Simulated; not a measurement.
Cu Kα1 powder pattern (kinematic, no thermal factors).
```
2θ (°)  relative intensity
 14.82                 100
 29.89                   5
 34.50                  56
 35.60                   7
 39.76                  87
 42.65                  42
 45.52                  15
 49.70                   9
 53.74                  31
 61.08                  24
 62.10                   6
 62.72                   3
 63.24                  13
 67.62                   2
 69.48                   3
 72.08                   6
 75.39                  13
 77.35                   7
 78.26                  10
 79.38                  17
 82.51                   2
 84.05                   2
 85.70                   8
```

The pattern is computed from a structure relaxed with DFT PBE+D3(BJ), scalar-relativistic, plane waves, PAW. No spin polarisation. Its elements are Mo, P.

**Question.** Give the structure.

**Answer.** MoP2.
Space group R-3m:H (No. 166). a = 3.032 Å, b = 3.032 Å, c = 17.922 Å, α = 90.00°, β = 90.00°, γ = 120.00°
| atom | site | symmetry | x | y | z |
| --- | --- | --- | --- | --- | --- |
| Mo | 3a | -3m | 0.0000 | 0.0000 | 0.0000 |
| P | 6c | 3m | 0.0000 | 0.0000 | 0.7620 |

A pattern alone doesn't exclude other cells with like lines; this is the one computed.

The cell was found from a structure generator's guess, not taken from experiment.

Wall times with 3 atoms in the input, where recorded: PBE+D3(BJ) single point, 2.2 min; PBE+D3(BJ) cell relaxation, 3.3 min. They ran on one thread of Intel Xeon Platinum 8175M (Skylake/Cascade Lake). Each time covers all that its run computed. The hosts were shared, so the times are rough. The program was a development build.
